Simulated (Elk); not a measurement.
# An alchemical path at a fixed count of electrons

The nuclei carry fractional charges, and the cell as many electrons: an alchemical model of alloying.

The cell is held:

```
cell (Å)
  0.0000 2.3814 2.3814
  2.3814 0.0000 2.3814
  2.3814 2.3814 0.0000
atom  nuclear charge  fractional position
  1  33.43  0.0000 0.0000 0.0000
  2  32.57  0.5000 0.5000 0.5000
```

This is a prototype cell at a chosen volume, and whether it is the ground state is a separate question.

All numbers are LDA results (scalar-relativistic) from Elk 11.2.3 (with local patches), with a Γ-centred 11×11×11 k mesh, Fermi–Dirac smearing of 0.027 eV, R·Kmax = 7.5, lmax = 8, sphere radii Z=33.43 2.14, Z=32.57 2.14 bohr, no spin polarisation. Methods: all-electron APW+lo with Dirac cores.

Elk's basis wasn't converged run by run.

Atoms 1, 2 change charge, one up and one down. A fractional atom takes the basis of the next heavier element. N(EF) comes from the interpolated density of states, gaps from the mesh and a band path.

```tsv
charges	gap (eV)	N(EF), interpolated DOS (states/eV/atom)	sphere electrons − Z, atom 1	interstitial electrons
32.43 (Ge–As), 33.57 (As–Se)	0.00	0.17	?	3.812
32.93 (Ge–As), 33.07 (As–Se)	0.00	0.14	-1.919	3.847
33.43 (As–Se), 32.57 (Ge–As)	0.00	?	-1.949	3.827
```

Give the missing entry: row "32.43 (Ge–As), 33.57 (As–Se)", column "sphere electrons − Z, atom 1".

-1.856.

Fill in "N(EF), interpolated DOS (states/eV/atom)" for the row "33.43 (As–Se), 32.57 (Ge–As)".

0.16.

Run times: 3 timed runs behind this (inputs of 2 atoms) took 33 to 43 s of wall time each, on one thread of Arm Neoverse N1. Launch command: `OMP_NUM_THREADS=1 elk`. The hosts were shared with other jobs.
